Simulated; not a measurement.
The calculation used DFT PBE, scalar-relativistic, plane waves, PAW. Several structures of TiSi6Mo were relaxed, and the powder pattern of one of them was computed from 10° to 70° in 2θ (λ = 1.5406 Å; lines under 1 % are left out).

Cu Kα1 powder pattern (kinematic, no thermal factors).
2θ (°) (relative intensity): 18.17 (45), 23.93 (15), 27.56 (42), 30.21 (11), 35.98 (2), 36.81 (21), 38.90 (12), 42.09 (100), 43.68 (81), 44.39 (23), 48.99 (2), 50.79 (2), 52.68 (6), 56.54 (3), 56.89 (1), 57.13 (10), 58.65 (2), 62.27 (27), 62.60 (2), 62.82 (3), 63.81 (6), 64.25 (2), 66.53 (2), 68.24 (7), 69.18 (4)

Task: Which structure gives it?
A.

```
Ti Si Mo
1.0
     3.71553    2.14516    2.49398
    -3.71553    2.14516    2.49398
     0.00000   -4.29032    2.49398
Ti Si Mo
1 6 1
Direct
  0.71018 0.71018 0.71018
  0.90380 0.23074 0.56940
  0.56940 0.90380 0.23074
  0.23074 0.56940 0.90380
  0.56940 0.23074 0.90380
  0.23074 0.90380 0.56940
  0.90380 0.56940 0.23074
  0.09785 0.09785 0.09785
```

B.

```
Ti Si Mo
1.0
     3.89988    0.00000    0.00000
     0.00000    1.71881    8.73165
     0.00000   -1.71881    8.73165
Ti Si Mo
1 6 1
Cartesian
  0.0000 0.0000 1.3459
  0.0000 0.0000 12.0288
  0.0000 0.0000 14.4146
  1.9499 0.0000 5.4800
  1.9499 0.0000 3.1452
  0.0000 0.0000 7.9259
  1.9499 0.0000 9.4557
  1.9499 0.0000 16.0572
```

C.

```
Ti Si Mo
1.0
     3.32785    0.00000    0.00000
     0.00000    3.32785    0.00000
     0.00000    0.00000   10.21877
Ti Si Mo
1 6 1
Direct
  0.00000 0.00000 0.00000
  0.50000 0.50000 0.87125
  0.50000 0.50000 0.12875
  0.00000 0.00000 0.75224
  0.00000 0.00000 0.24776
  0.50000 0.50000 0.62644
  0.50000 0.50000 0.37356
  0.00000 0.00000 0.50000
```

Result: A. Its strongest line, at 2θ = 42.09°, has d = λ/(2 sin θ) = 2.145 Å and is the (3 0 0) reflection of the conventional R3m cell with a = 7.431 Å, c = 7.482 Å. The others have their strongest lines at 38.1° (B); 44.7° (C).

The cells needn't be stable.
